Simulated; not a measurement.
A generator proposed this cell of Sn3GeO8.

```
Sn Ge O
1.0
     3.96270    2.28787    3.23553
    -3.96270    2.28787    3.23553
     0.00000   -4.57573    3.23553
Sn Ge O
3 1 8
Direct
  0.50000 0.00000 0.00000
  0.00000 0.50000 0.00000
  0.00000 0.00000 0.50000
  0.50000 0.50000 0.50000
  0.84170 0.34170 0.65830
  0.15830 0.15830 0.15830
  0.65830 0.84170 0.34170
  0.34170 0.65830 0.84170
  0.15830 0.65830 0.34170
  0.84170 0.84170 0.84170
  0.34170 0.15830 0.65830
  0.65830 0.34170 0.15830
```

Method: DFT PBE, scalar-relativistic, plane waves, PAW. Settings: cutoff 420 eV, Γ-centred mesh 4×4×4 on the computed 12-atom cell, Gaussian smearing of 0.10 eV; no spin polarisation.

Energies over the elements count from the elements' standard structures at the same level (O₂ as a molecule), with no fitted energy shifts. The references include grey tin.

Question: What does a single point on this coarse mesh give?

Answer: The pressure is -27.3 GPa (the mean over three directions, positive in compression), the largest force is 0.45 eV/Å, and the energy is −0.99 eV/atom against the elements. The shortest distance is 2.29 Å.

Question: Is it a good guess?

Answer: A rough one: relaxing gains about 0.48 eV/atom in 11 ionic steps and ends at −1.469 eV/atom on the finer mesh. The symmetry stays R-3 (No. 148). The volume per atom shrinks by 26.0 %, from 14.7 to 10.9 Å³. The shortest distance goes from 2.29 Å (Ge–O and Sn–O) to 1.95 Å (Ge–O). Conventional cell: a = 7.096 Å, c = 8.964 Å. Around Sn lie 6 O at 2.06–2.16 Å; Ge has 6 O at 1.95 Å; O on a site of symmetry 1 has 1 Ge at 1.95 Å and 2 Sn at 2.13–2.16 Å; 1 more site not described.

The last run used a 6×6×6 mesh for its 12-atom cell and Gaussian smearing of 0.02 eV. The relaxation can't lower the symmetry of the start, and the grade says only how near the guess is to its own end. Symmetry constrained the relaxation, so the result can be a saddle point.

Wall times with 12 atoms in the input, where recorded: PBE single point, 9.4 s; PBE cell relaxation (2 runs), 54 to 95 s each. They ran on one thread of Arm Neoverse V2. Launch command: `dft run input.yaml --threads 1 --pin off --max-ram 2560MiB --backend cpu --events-out ev --progress --plain --runs-dir out`. This isn't a like-for-like benchmark. The hosts were shared, so the times are rough. The program was a development build.
